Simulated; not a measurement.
# LuTe, relaxed from a PbO-type start to space group Pm-3m (read at 0.02 Å)

The computed numbers are results of PBE, scalar-relativistic (no spin polarisation) in a plane-wave PAW code at 420 eV, 6×6×10 k-mesh, Gaussian smearing of 0.05 eV. The datasets are the program's generated set soft_2.

```yaml
crystal:
  lattice:
    - [5.28103, 0.00000, 0.00000]
    - [0.00000, 5.28103, 0.00000]
    - [0.00000, 0.00000, 3.72123]
  atoms:
    - { symbol: Lu, position: [0.50000, 0.00000, 0.49998] }
    - { symbol: Lu, position: [0.00000, 0.50000, 0.50002] }
    - { symbol: Te, position: [0.00000, 0.00000, 0.00000] }
    - { symbol: Te, position: [0.50000, 0.50000, 0.00000] }
```

This is a trial structure; measured cells of the compound in the Crystallography Open Database are in space group Fm-3m (rock salt).

The cell is relaxed to zero pressure at this level.

Path: Γ–X–M–Γ–Z–R–A–Z | X–R | M–A, with Γ = (0.000, 0.000, 0.000), X = (0.500, 0.500, 0.000), M = (1.000, 0.000, 0.000), Z = (0.000, 0.000, 0.500), R = (0.500, 0.500, 0.500), A = (1.000, 0.000, 0.500) in reciprocal vectors of the calculation's cell.

The run's cell is 2 times the crystal's primitive cell, so the bands are folded: in its zone Γ = M, Z = A, which the primitive cell's zone keeps apart.

Problem. Is it a metal or an insulator, and if it has a gap, where are the band edges on this path?

Solution. A metal: bands cross the Fermi level.

Bands as a text map, energy in eV from the Fermi level (dashes), each leg drawn with the same width:
```
  5.57 |    * * * *      **      * * * *       * * ******  * *         * * 
  5.14 |*    *****    *      ********************************     *********
  4.71 |******* ******** ** ************************ ** ** ****************
  4.29 | *  *******  * ******    ** **    * *    ****  ***** *  *      ** *
  3.86 |  ***********   *  *   ***  **** *   * ****      ****        ***  *
  3.43 |****************    *************     ******    ********   ********
  3.00 |   **** ****   ******   *  *  ***     ***  *    *   ** *      *  * 
  2.57 |  ***     ***    **   *        **** ****    *  *     ***    *      
  2.14 |**** *   * *********** *  *     *******      **       ****** *  *  
  1.71 |***         **************************************      ***********
  1.29 | *  *     *  * *    * *  * * *           * **  **           *  * * 
  0.86 |*             * *  * *                       **            *       
  0.43 |   *       *            * *   *         *   ****              * *  
  0.00 |*-*-*******-*-**-**-**-*---*****---*---***************----**-*---**
 -0.43 | * ***   *** * **  ** *  **    ** * * **              * **  *  **  
 -0.86 |****       ******  ******       *** ***                *   ****    
 -1.29 |****       ***** ** ****        **   **               * *  ***     
 -1.71 |******* ******* **** ******   ** ***** **           **   ********  
 -2.14 | *    ***    * *    * *    ***           ****  *****        *    **
 -2.57 |     *   *              *     * *     * *    **     *         *    
 -3.00 |                *  *                        *  *     *             
 -3.43 |  * *     * *   ****   *       *       *     **       *      *     
 -3.86 |   *       *             *     **     **                       *   
 -4.29 |  **       **   ****    * *   *  *   *  *   ****       **     * *  
 -4.71 |**           ***    *****  * *  *******  * **  **        ******  * 
 -5.14 |  * *     * *   ****     ******* *   * ***********      *      ****
 -5.57 |*******************************************************************
 -6.00 |  ****   ****            **     **   **      **       **       **  
        Γ      X      M      Γ      Z      R      A      ZX       RM      A
```

A formal count (Lu³⁺, Te²⁻) leaves 1 electron a formula unit beyond the anions' closed shells. It goes into the bands above the anion p states, which fits the metal found.

Run time: 61 s on 2 threads of Arm Neoverse V2, on a shared host, peak memory 0.75 GiB.

These numbers lack spin–orbit coupling.
